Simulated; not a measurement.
# The perfect zigzag graphene nanoribbon (N = 6, H edges)

Aim: is the zigzag graphene nanoribbon (N = 6, H edges) a metal or a semiconductor?

Calculated with an electronic-structure code; DFT PBE, plane waves, PAW; relaxation of a wire's period, in the first sound run; inputs show where later runs differ.

## 1. Starting point

The cell holds 14 atoms: 2 H and 12 C. Its edges and angles: a = 20.500 Å, b = 7.000 Å, c = 2.460 Å, α = 90.0°, β = 90.0°, γ = 90.0°. Vacuum lies along a and b. The structure's axis is c.

## 2. The relaxed wire

Band widths follow the bond lengths, so the wire is relaxed first. The atoms and the third cell vector are free; the box across stays fixed as vacuum. Moments are seeded so that a magnetic state can form if it lies lower. A Fermi-Dirac smearing is set since the result may be a metal. The pressure printed is a third of the stress's trace over the whole box, vacuum included; only the stress along the axis is relaxed.

input.yaml reads:

```yaml
crystal:
  lattice:
    - [20.5, 0.0, 0.0]
    - [0.0, 7.0, 0.0]
    - [0.0, 0.0, 2.4595121467]
  atoms:
    - { symbol: H, position: [0.170731707, 0.5, 0.0] }
    - { symbol: C, position: [0.222926829, 0.5, 0.0], spin: 0.5 }
    - { symbol: C, position: [0.361463415, 0.5, 0.0] }
    - { symbol: C, position: [0.430731707, 0.5, 0.0] }
    - { symbol: C, position: [0.569268293, 0.5, 0.0] }
    - { symbol: C, position: [0.638536585, 0.5, 0.0] }
    - { symbol: C, position: [0.777073171, 0.5, 0.0], spin: -0.5 }
    - { symbol: H, position: [0.829268293, 0.5, 0.0] }
    - { symbol: C, position: [0.257560976, 0.5, 0.5] }
    - { symbol: C, position: [0.326829268, 0.5, 0.5] }
    - { symbol: C, position: [0.465365854, 0.5, 0.5] }
    - { symbol: C, position: [0.534634146, 0.5, 0.5] }
    - { symbol: C, position: [0.673170732, 0.5, 0.5] }
    - { symbol: C, position: [0.742439024, 0.5, 0.5] }
magnetization:
  spin_polarized: true
kpoints:
  mp_grid: { grid: [1, 1, 33] }
scf:
  occupations: { method: fermi_dirac, width: 0.05 }
hamiltonian:
  xc: pbe
relax:
  cell: { fix: [a, b, alpha, beta, gamma] }
  max_steps: 60
```

Launch:

```bash
> dft run input.yaml --threads 8 --pin off --max-ram 16384MiB --backend cpu --events-out ev --progress --plain --runs-dir out
```

Numbers of over 12 decimals in the logs are rounded to 6 here.

Log:

```text
Engine: dft, aarch64-unknown-linux-gnu
Pseudopotentials: kind: paw
Pseudopotential: H, paw, valence charge 1, recommended cutoff 420 eV (normal), H.paw
Pseudopotential: C, paw, valence charge 4, recommended cutoff 420 eV (normal), C.paw
Functional definition: PBE
  parameter kappa = 0.804
  parameter beta = 0.066725
  exchange = pbe_x(kappa = kappa, mu = beta*pi^2/3)
  correlation = pbe_c(beta = beta)
Crystal: 14 atoms, lattice volume = 352.940 Å³
Basis set: ecut = 420 eV, 6879 PW (Γ), exchange–correlation on 288×96×36 points (8 copies of the dense FFT grid, shifted against one another)
Bands: 40, of which v1, the nominal top of the filled ones, is band 25 counted from 1 (24 counted from 0)
Symmetry: 4 space group operations
Space group: Pmm2 (ITA 25), of the structure as read, at distance tolerance 7.1e-5 Å
Magnetic group: BNS 47.251 (UNI 349), of the structure as read, at distance tolerance 7.1e-5 Å
k-points: 17 of 33
Non-local potential: H, projectors of the file, l = 0: 2, l = 1: 1
Non-local potential: C, projectors of the file, l = 0: 2, l = 1: 2, l = 2: 1
PAW form: soft (Blöchl's): semilocal exchange-correlation on the pseudo side does not see the compensation charge
PAW one-centre angular grid: H, 110 points (default); XC on 64 Gauss nodes
PAW one-centre angular grid: C, 110 points (default); XC on 64 Gauss nodes
Initial density: superposition of atomic densities (neutral atoms: chi_scale 0, normalization atom)
Starting moments: Σ|m| = 1 μB on 2 of 14 sites
Starting magnetic order: antiferromagnet; an inversion exchanges its spin sublattices: spin-degenerate at every k-point
Initial wavefunctions: pseudopotential atomic-orbital guess
Functional: x = pbe(κ = 0.804, μ = 0.219515), c = pbe(β = 0.066725)
SCF iter   1: F=—  HF=-3050.579550 eV  |F-HF|=—  |Δ(HF+E_count)|=         —  Δρ=3.85e-2 (↑3.85e-2 ↓3.85e-2)  dr2=2.01e1  dr2_m=6.77e-2  M=0.000 μB ∫|m|=0.684 μB  β_m=0.30  ethr=3.10e-3  ⟨swp⟩=7.4  Hψ=6996  notcnv=0  defer=91
preconditioner: auto → Resta (q_TF=auto, 1.970 Å⁻¹)  ε∞=1.7  [insulator: Δε(μ)=0.366 eV  Ē_g=16.332 eV  σ=0.050 eV  W_gap=0.95  n_scr=44 (ndim 8)  ℏωp=14.0 eV  f_vac=0.552  D(μ)=0.21/eV (n_scr^D=2)  ε∞_Penn≈1.7  vacuum switching on, ρ_ref=1.9e-2 e/Å³]
spin=Collinear: Resta preconditioning applied to the charge; magnetization (m = ρ↑ − ρ↓) channel mixes plain (no charge-response kernel on spin).
SCF iter   2: F=—  HF=-3045.589492 eV  |F-HF|=—  |Δ(HF+E_count)|=    4.99e0  Δρ=2.49e-2 (↑2.49e-2 ↓2.49e-2)  dr2=7.99e0  dr2_m=3.61e-2  M=0.000 μB ∫|m|=0.705 μB  β_m=0.30  ethr=3.10e-3  ⟨swp⟩=2.8  Hψ=2870  notcnv=0  defer=260
SCF iter   3: F=—  HF=-3042.563565 eV  |F-HF|=—  |Δ(HF+E_count)|=    3.03e0  Δρ=5.74e-3 (↑5.74e-3 ↓5.74e-3)  dr2=2.14e-1  dr2_m=2.01e-2  M=-0.000 μB ∫|m|=0.712 μB  β_m=0.30  ethr=3.10e-3  ⟨swp⟩=4.9  Hψ=3448  notcnv=0  defer=265
SCF iter   4: F=—  HF=-3042.536407 eV  |F-HF|=—  |Δ(HF+E_count)|=   2.72e-2  Δρ=2.48e-3 (↑2.46e-3 ↓2.48e-3)  dr2=2.72e-2  dr2_m=1.09e-2  M=0.000 μB ∫|m|=0.735 μB  β_m=1.00  ethr=4.27e-4  ⟨swp⟩=3.9  Hψ=2424  notcnv=0  defer=252
SCF iter   5: F=—  HF=-3042.548354 eV  |F-HF|=—  |Δ(HF+E_count)|=   1.19e-2  Δρ=9.29e-4 (↑9.28e-4 ↓9.29e-4)  dr2=4.71e-3  dr2_m=6.11e-4  M=-0.000 μB ∫|m|=0.796 μB  β_m=0.30  ethr=5.43e-5  ⟨swp⟩=2.7  Hψ=2195  notcnv=0  defer=248
SCF iter   6: F=—  HF=-3042.549793 eV  |F-HF|=—  |Δ(HF+E_count)|=   1.44e-3  Δρ=5.99e-4 (↑5.93e-4 ↓5.99e-4)  dr2=1.63e-3  dr2_m=4.56e-4  M=0.000 μB ∫|m|=0.809 μB  β_m=1.00  ethr=9.43e-6  ⟨swp⟩=1.0  Hψ=1142  notcnv=0  defer=248
SCF iter   7: F=—  HF=-3042.551118 eV  |F-HF|=—  |Δ(HF+E_count)|=   1.33e-3  Δρ=2.13e-4 (↑2.13e-4 ↓2.02e-4)  dr2=8.43e-5  dr2_m=1.12e-4  M=-0.000 μB ∫|m|=0.843 μB  β_m=1.00  ethr=3.25e-6  ⟨swp⟩=2.1  Hψ=1976  notcnv=0  defer=248
SCF iter   8: F=—  HF=-3042.551493 eV  |F-HF|=—  |Δ(HF+E_count)|=   3.74e-4  Δρ=1.20e-4 (↑1.11e-4 ↓1.20e-4)  dr2=2.75e-5  dr2_m=3.48e-5  M=0.000 μB ∫|m|=0.863 μB  β_m=1.00  ethr=1.69e-7  ⟨swp⟩=2.0  Hψ=2104  notcnv=0  defer=248
SCF iter   9: F=—  HF=-3042.551548 eV  |F-HF|=—  |Δ(HF+E_count)|=   5.55e-5  Δρ=6.90e-5 (↑6.90e-5 ↓6.51e-5)  dr2=1.01e-5  dr2_m=1.07e-5  M=-0.000 μB ∫|m|=0.874 μB  β_m=1.00  ethr=5.50e-8  ⟨swp⟩=2.0  Hψ=1964  notcnv=0  defer=248
SCF iter  10: F=—  HF=-3042.551610 eV  |F-HF|=—  |Δ(HF+E_count)|=   6.16e-5  Δρ=3.32e-5 (↑3.32e-5 ↓3.32e-5)  dr2=5.91e-7  dr2_m=3.37e-6  M=-0.000 μB ∫|m|=0.881 μB  β_m=0.30  ethr=2.02e-8  ⟨swp⟩=2.0  Hψ=1962  notcnv=0  defer=248
Mixer restart at iter 10: flushing history
spin-set hold released at iteration 10 (site moments contracting): the magnetisation degrees of freedom join the quasi-Newton model from the next iteration; the mixer history was flushed
SCF iter  11: F=—  HF=-3042.551644 eV  |F-HF|=—  |Δ(HF+E_count)|=   3.39e-5  Δρ=2.94e-5 (↑2.94e-5 ↓2.94e-5)  dr2=2.25e-7  dr2_m=2.70e-6  M=-0.000 μB ∫|m|=0.882 μB  β_m=0.65  ethr=1.18e-9  ⟨swp⟩=2.0  Hψ=1972  notcnv=0  defer=248
SCF iter  12: F=—  HF=-3042.551682 eV  |F-HF|=—  |Δ(HF+E_count)|=   3.81e-5  Δρ=1.51e-5 (↑1.51e-5 ↓1.46e-5)  dr2=1.58e-6  dr2_m=6.51e-7  M=-0.000 μB ∫|m|=0.887 μB  β_m=0.67  ethr=4.50e-10  ⟨swp⟩=3.0  Hψ=2717  notcnv=0  defer=248
SCF iter  13: F=—  HF=-3042.551682 eV  |F-HF|=—  |Δ(HF+E_count)|=   3.79e-7  Δρ=1.16e-5 (↑1.09e-5 ↓1.16e-5)  dr2=7.05e-7  dr2_m=3.86e-7  M=0.000 μB ∫|m|=0.888 μB  β_m=0.78  ethr=4.50e-10  ⟨swp⟩=3.0  Hψ=2205  notcnv=0  defer=248
SCF iter  14: F=—  HF=-3042.551683 eV  |F-HF|=—  |Δ(HF+E_count)|=   7.07e-7  Δρ=7.81e-6 (↑7.81e-6 ↓6.02e-6)  dr2=8.24e-7  dr2_m=9.96e-8  M=-0.000 μB ∫|m|=0.889 μB  β_m=0.60  ethr=4.50e-10  ⟨swp⟩=3.5  Hψ=2484  notcnv=0  defer=248
SCF iter  15: F=—  HF=-3042.551683 eV  |F-HF|=—  |Δ(HF+E_count)|=   3.97e-8  Δρ=2.56e-6 (↑1.79e-6 ↓2.56e-6)  dr2=1.17e-7  dr2_m=1.02e-8  M=0.000 μB ∫|m|=0.890 μB  β_m=0.47  ethr=4.50e-10  ⟨swp⟩=2.3  Hψ=2054  notcnv=0  defer=248
SCF iter  16: F=—  HF=-3042.551683 eV  |F-HF|=—  |Δ(HF+E_count)|=   2.89e-9  Δρ=1.10e-6 (↑1.10e-6 ↓6.83e-7)  dr2=2.27e-8  dr2_m=1.83e-9  M=-0.000 μB ∫|m|=0.890 μB  β_m=0.39  ethr=2.00e-10  ⟨swp⟩=4.0  Hψ=3674  notcnv=0
SCF iter  17: F=—  HF=-3042.551683 eV  |F-HF|=—  |Δ(HF+E_count)|=  5.31e-10  Δρ=4.96e-7 (↑4.96e-7 ↓3.52e-7)  dr2=3.45e-9  dr2_m=4.71e-10  M=-0.000 μB ∫|m|=0.890 μB  β_m=0.48  ethr=4.54e-11  ⟨swp⟩=3.0  Hψ=3179  notcnv=0
SCF iter  18: F=-3042.551683 eV  HF=-3042.551683 eV  |F-HF|=9.32e-11  |Δ(HF+E_count)|=  6.18e-10  Δρ=1.82e-7 (↑1.82e-7 ↓1.54e-7)  dr2=2.33e-10  dr2_m=7.72e-11  M=-0.000 μB ∫|m|=0.890 μB  ethr=6.91e-12  ⟨swp⟩=3.0  Hψ=2810  notcnv=0
SCF 1 converged in 18 iterations: F = -3042.551683 eV  dr2 = 2.33e-10
[...]
relax step   4: F+E_penalty+E_count = -3042.61242540 eV  Δ(F+E_penalty+E_count) = -7.659e-6 eV  max|allowed force component| = 4.609e-3 eV/Å  Δτ_max = 0.0011 Å  P = +0.059 GPa  Ω = 353.475 Å³  energy of the carried Pulay correction = -5.841e-4 eV  fix = [a, b, alpha, beta, gamma]  reactions: a +0.003, b +0.100 GPa  (6 SCF iters, dr2 threshold 6.47e-8 eV, accepted)
[...]
relax step   5: F+E_penalty+E_count = -3042.61234161 eV  Δ(F+E_penalty+E_count) = +8.379e-5 eV  max|allowed force component| = 2.275e-3 eV/Å  Δτ_max = 0.0004 Å  P = +0.031 GPa  Ω = 353.571 Å³  energy of the carried Pulay correction = -6.879e-4 eV  fix = [a, b, alpha, beta, gamma]  reactions: a +0.004, b +0.100 GPa  (6 SCF iters, dr2 threshold 1.39e-8 eV, accepted)
Initial wavefunctions: pseudopotential atomic-orbital guess (no wavefunctions were taken with the density)
iter 1 solved again at ethr=2.98e-7 eV; its pass at ethr=3.10e-3 eV (dr2=1.49e-4 eV) is discarded
SCF iter   1: F=—  HF=-3042.612927 eV  |F-HF|=—  |Δ(HF+E_count)|=         —  Δρ=7.55e-6 (↑7.54e-6 ↓7.55e-6)  dr2=5.59e-8  dr2_m=5.08e-10  M=0.000 μB ∫|m|=0.863 μB  β_m=0.30  ethr=2.98e-7  ⟨swp⟩=7.7  Hψ=13364  notcnv=0  defer=13
eigensolver tolerance schedule: the retry pair's looser diagonalisation over-reported the residual by 2668.46 of it (diagonalisation noise at 0.35 of the residual, at the tolerance the schedule requests for it); recorded, not acted on — ethr = c·dr2/N_el stays at c = 1.0e-1
preconditioner: auto → Resta (q_TF=auto, 1.969 Å⁻¹)  ε∞=2.0  [insulator: Δε(μ)=0.483 eV  Ē_g=14.219 eV  σ=0.050 eV  W_gap=0.98  n_scr=44 (ndim 8)  ℏωp=14.0 eV  f_vac=0.608  D(μ)=0.08/eV (n_scr^D=0)  ε∞_Penn≈2.0  vacuum switching on, ρ_ref=1.5e-2 e/Å³]
spin=Collinear: Resta preconditioning applied to the charge; magnetization (m = ρ↑ − ρ↓) channel mixes plain (no charge-response kernel on spin).
SCF iter   2: F=—  HF=-3042.613088 eV  |F-HF|=—  |Δ(HF+E_count)|=   1.62e-4  Δρ=5.29e-6 (↑5.29e-6 ↓5.28e-6)  dr2=2.43e-8  dr2_m=2.57e-10  M=-0.000 μB ∫|m|=0.864 μB  β_m=0.46  ethr=1.12e-10  ⟨swp⟩=3.0  Hψ=2822  notcnv=0  defer=14
SCF iter   3: F=—  HF=-3042.613132 eV  |F-HF|=—  |Δ(HF+E_count)|=   4.38e-5  Δρ=2.72e-6 (↑2.70e-6 ↓2.72e-6)  dr2=1.05e-8  dr2_m=1.17e-10  M=0.000 μB ∫|m|=0.864 μB  β_m=0.58  ethr=4.85e-11  ⟨swp⟩=2.7  Hψ=2347  notcnv=0  defer=14
SCF iter   4: F=—  HF=-3042.613156 eV  |F-HF|=—  |Δ(HF+E_count)|=   2.43e-5  Δρ=5.85e-7 (↑5.85e-7 ↓5.01e-7)  dr2=1.00e-8  dr2_m=3.61e-11  M=-0.000 μB ∫|m|=0.864 μB  β_m=0.45  ethr=2.09e-11  ⟨swp⟩=2.7  Hψ=2282  notcnv=0  defer=14
SCF iter   5: F=—  HF=-3042.613157 eV  |F-HF|=—  |Δ(HF+E_count)|=   5.22e-7  Δρ=2.01e-7 (↑1.97e-7 ↓2.01e-7)  dr2=3.50e-10  dr2_m=2.32e-11  M=0.000 μB ∫|m|=0.864 μB  β_m=0.59  ethr=2.00e-11  ⟨swp⟩=1.9  Hψ=1509  notcnv=0  defer=14
SCF iter   6: F=-3042.613157 eV  HF=-3042.613157 eV  |F-HF|=2.30e-9  |Δ(HF+E_count)|=   1.70e-8  Δρ=1.05e-7 (↑1.05e-7 ↓9.74e-8)  dr2=1.28e-10  dr2_m=1.12e-11  M=0.000 μB ∫|m|=0.864 μB  ethr=1.00e-12  ⟨swp⟩=4.7  Hψ=4098  notcnv=0
SCF 6 converged in 6 iterations: F = -3042.613157 eV  dr2 = 1.28e-10
relax step   6: F+E_penalty+E_count = -3042.61315682 eV  Δ(F+E_penalty+E_count) = -8.152e-4 eV  max|allowed force component| = 2.107e-3 eV/Å  Δτ_max = 0.0000 Å  P = +0.034 GPa  Ω = 353.571 Å³  fix = [a, b, alpha, beta, gamma]  reactions: a -0.002, b +0.119 GPa  stress off target by 1.59e-2 GPa on what of the cell is left free  SCF on the basis re-selected at this cell (its energy is not comparable with the rows above)  (6 SCF iters)
basis re-selected at this cell: Δ(F+E_penalty+E_count) = -8.152e-4 eV, ΔP = +0.002 GPa vs the last step (what re-selecting the basis moved, of the pressure what is left beyond the Pulay correction that the steps carried, after the strain that the cell walked since its last selection, with what the two solves' SCF thresholds leave and, on support functions, any second-order correction that the steps lacked; it is no m [...]
SCF converged after 6 iterations
Magnetization: 0.0000 μB (25.0000 up, 25.0000 down)
Absolute magnetization: 0.8635 μB (∫|ρ↑−ρ↓|, with the PAW one-centre terms)
Spin contamination: 0.2585 ħ² per cell (⟨S²⟩ above its minimum at these occupations)
Per-site moments (μB) at R_I (Å): [(-0.00210074, 0.450479), (0.054449, 0.450479), (-0.012270, 0.585881), (0.012408, 0.586430), (-0.012408, 0.586430), (0.012270, 0.585881), (-0.054449, 0.450479), (0.00210074, 0.450479), (-0.022820, 0.580768), (0.029300, 0.585881), (-0.00922249, 0.586430), (0.00922249, 0.586430), (-0.029300, 0.585881), (0.022820, 0.580768)]
Free energy (F): -3042.613157 eV
Harris-Foulkes:  -3042.613157 eV  (|F-HF|=2.30e-9)
Internal energy: -3042.611894 eV  (E = F + TS)
E sigma→0 (E₀):  -3042.612525 eV
Entropy (-TS):   -0.001263 eV (-0.090 meV/atom)
Fermi energy:    -0.612938 eV
--- Per-component energies (eV) ---
  E_band       = -474.836864
  E_kinetic    = 1115.578506
  E_local      = -10838.580457  (includes V_loc(G=0)·N_el)
  E_nonlocal   = 331.060237
  E_hartree    = 4867.276347
  E_xc         = -592.780479
  E_vxc        = -734.542981  (∫ρ·V_xc dr)
  E_paw        = -1193.144813  (= ΣΔE_a)
  E_vpaw       = -82.902890  (= ΣTr[D̂ρ^β])
  E_aug_tail   = -0.002658  (compensation charges beyond the density's cutoff)
  E_ewald      = 3267.981422
  E_smearing   = -0.001263  (= −TS)
  E_closure    = 0.000000  (closes the sum)
  Σ components = -3042.613157   (vs F -3042.613157, Δ=0.00e0)
--- Forces (eV/Å), atoms counted from 1 ---
  atom   1  H     -0.00151651     0.00000000     0.00000000
  atom   2  C      0.00191266    -0.00000000    -0.00000000
  atom   3  C     -0.00210249     0.00000000     0.00000000
  atom   4  C      0.00058299    -0.00000000    -0.00000000
  atom   5  C     -0.00058276     0.00000000     0.00000000
  atom   6  C      0.00210685    -0.00000000    -0.00000000
  atom   7  C     -0.00191386     0.00000000     0.00000000
  atom   8  H      0.00150670    -0.00000000    -0.00000000
  atom   9  C      0.00168602    -0.00000000    -0.00000000
  atom  10  C     -0.00087558     0.00000000     0.00000000
  atom  11  C     -0.00095104     0.00000000     0.00000000
  atom  12  C      0.00095107    -0.00000000    -0.00000000
  atom  13  C      0.00088186    -0.00000000    -0.00000000
  atom  14  C     -0.00168758     0.00000000     0.00000000
  max |Σ_I F_I| component: 1.65e-6 eV/Å
--- Stress (GPa, compression-positive) ---
       -0.002084      -0.000000       0.000000
       -0.000000       0.118969       0.000000
        0.000000       0.000000      -0.015916
  P = ⅓ Tr σ = 0.0337 GPa (0.337 kbar)
--- Relaxed structure (5 steps of the walk, 5 accepted, 1 SCFs on fresh bases) ---
  F+E_penalty+E_count = -3042.61315682 eV   max|allowed force component| = 2.107e-3 eV/Å   (the final SCF, on the basis selected at the relaxed cell)
  cell:  # Å, volume = 353.5705 Å³
    - [20.5, 0, 0]
    - [0, 7.0, 0]
    - [0, 0, 2.463906]
  atoms:
    - { symbol: H, position: [0.169332, 0.5, 0] }
    - { symbol: C, position: [0.222604, 0.5, 0] }
    - { symbol: C, position: [0.360714, 0.5, 0.0] }
    - { symbol: C, position: [0.430526, 0.5, 0.0] }
    - { symbol: C, position: [0.569474, 0.5, 0] }
    - { symbol: C, position: [0.639286, 0.5, 0] }
    - { symbol: C, position: [0.777396, 0.5, 0.0] }
    - { symbol: H, position: [0.830668, 0.5, 0.0] }
    - { symbol: C, position: [0.255852, 0.5, 0.5] }
    - { symbol: C, position: [0.326235, 0.5, 0.5] }
    - { symbol: C, position: [0.465136, 0.5, 0.5] }
    - { symbol: C, position: [0.534864, 0.5, 0.5] }
    - { symbol: C, position: [0.673765, 0.5, 0.5] }
    - { symbol: C, position: [0.744148, 0.5, 0.5] }
```

Run time: 48 s. Hardware: 8 threads of Arm Neoverse V1, shared host; peak memory 1.1 GiB; 6.2 min of CPU time.

Step by step:

| step | energy less that of the first step (eV) | largest force component (eV/Å) | pressure (GPa) | volume (Å³) |
| --- | --- | --- | --- | --- |
| 1 | 0.0000 | 1.6247 | 0.68 | 352.94 |
| 2 | -0.0485 | 0.7489 | 0.22 | 353.47 |
| 3 | -0.0607 | 0.0314 | 0.11 | 353.38 |
| 4 | -0.0607 | 0.0046 | 0.06 | 353.48 |
| 5 | -0.0607 | 0.0023 | 0.03 | 353.57 |
| 6* | -0.0615 | 0.0021 | 0.03 | 353.57 |

Relaxation steps marked * repeat the geometry before them on a plane-wave basis chosen anew for their cell, so energy and pressure can jump there.

Forces are held to the 4 operations that the run works with; a distortion that breaks them can't arise in this run.

| cell as run | before | after | change |
| --- | --- | --- | --- |
| c (Å) | 2.460 | 2.464 | +0.2 % |

The atoms that moved most (Å, along periodic axes as changes of fractional coordinates times the final cell, across vacuum about the mean position):

| atom | dx | dy | dz | length |
| --- | --- | --- | --- | --- |
| C14 | 0.035 | 0.000 | 0.000 | 0.035 |
| C9 | -0.035 | 0.000 | 0.000 | 0.035 |
| H8 | 0.029 | 0.000 | 0.000 | 0.029 |
| H1 | -0.029 | 0.000 | 0.000 | 0.029 |
| C3 | -0.015 | 0.000 | 0.000 | 0.015 |
| C6 | 0.015 | 0.000 | 0.000 | 0.015 |
| C10 | -0.012 | 0.000 | 0.000 | 0.012 |
| C13 | 0.012 | 0.000 | 0.000 | 0.012 |

This step gave:

```
energy at zero smearing    : -3042.6125 eV
absolute moment            : 0.8635 μB
cell length along the wire : 2.464 Å
```

The cell's length comes to 2.464 Å with an absolute moment of 0.86 μB a cell.

[end of part 1 of 4]

[Logs are printed without paths, hosts, clocks, repeated set-up lines and the standing remarks that a program may print on its own settings, such as how far it seeks lower states.]

[Hosts, paths, dates, database ids (printed as entryN), source tags and the programs' standing remarks are cut or masked in the printed files.]
